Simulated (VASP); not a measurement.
## ZrH: relaxation of cell and atoms with PBE

ZrH:

```xyz
2
Lattice="0.0000 2.2700 2.2700 2.2700 0.0000 2.2700 2.2700 2.2700 0.0000" Properties=species:S:1:pos:R:3 pbc="T T T"
Zr    0.0000    0.0000    0.0000
H     2.2700    2.2700    2.2700
```

The cell was built by a generator and needn't be a form met in nature.

```
Program                : VASP 6.6.1
Task                   : relaxation of cell and atoms
Functional             : PBE
Potentials or basis    : VASP PAW PBE potentials, release 64 (Zr_sv, H)
Cutoff                 : 520 eV
k mesh                 : 8 × 8 × 8
Occupations            : gaussian, width 0.15 eV
Spin                   : no spin polarisation
Further INCAR settings : PREC = Normal; ALGO = Fast; EDIFF = 0.0001; IBRION = 2; EDIFFG = -0.08; NSW = 24; ISIF = 3
```

* Relaxed volume: 12.20 Å³/atom
* Relaxed cell: a = 3.256 Å, b = 3.256 Å, c = 3.256 Å, α = 60.00°, β = 60.00°, γ = 60.00°
* Space group after relaxing (to 0.05 Å): Fm-3m (No. 225)
* Energy gained by relaxing: 8.6 meV/atom
* Ionic steps: 3
* Pressure after relaxing: 0.5 GPa
* Band gap on the k mesh: none (metal or under the smearing width)

Step by step:
```csv
step,energy change (eV),largest force (eV/Å),pressure (GPa),volume (Å³)
1,0.0000,0.0000,5.81,23.39
2,-0.0142,0.0000,-1.46,24.86
3,-0.0172,0.0000,0.52,24.41
```

Final structure:
```
CELL_PARAMETERS angstrom
0.00000 2.30225 2.30225
2.30225 0.00000 2.30225
2.30225 2.30225 0.00000
ATOMIC_POSITIONS crystal
Zr 0.00000 0.00000 0.00000
H 0.50000 0.50000 0.50000
```

Levels at points of the mesh, in eV from the Fermi level:
| k point | band 3 | band 4 | band 5 | band 6 | band 7 | band 8 | band 9 | band 10 |
| --- | --- | --- | --- | --- | --- | --- | --- | --- |
| (0.00, 0.00, 0.00) | -26.42 | -26.42 | -8.52 | 0.75 | 0.75 | 0.75 | 2.95 | 2.95 |
| (0.50, 0.00, 0.00) | -26.53 | -26.53 | -4.51 | -3.32 | 0.26 | 0.26 | 4.69 | 4.69 |
| (0.50, 0.50, 0.00) | -26.73 | -26.73 | -6.90 | -2.26 | 2.04 | 4.65 | 5.29 | 5.29 |

Run time: 14 s on 1 thread of Intel(R) Xeon(R) Platinum 8488C (Sapphire Rapids), on a shared host, peak memory 0.12 GiB.

Caveat: the relaxation stopped at a loose force limit of 0.08 eV/Å, so its end isn't a converged minimum.
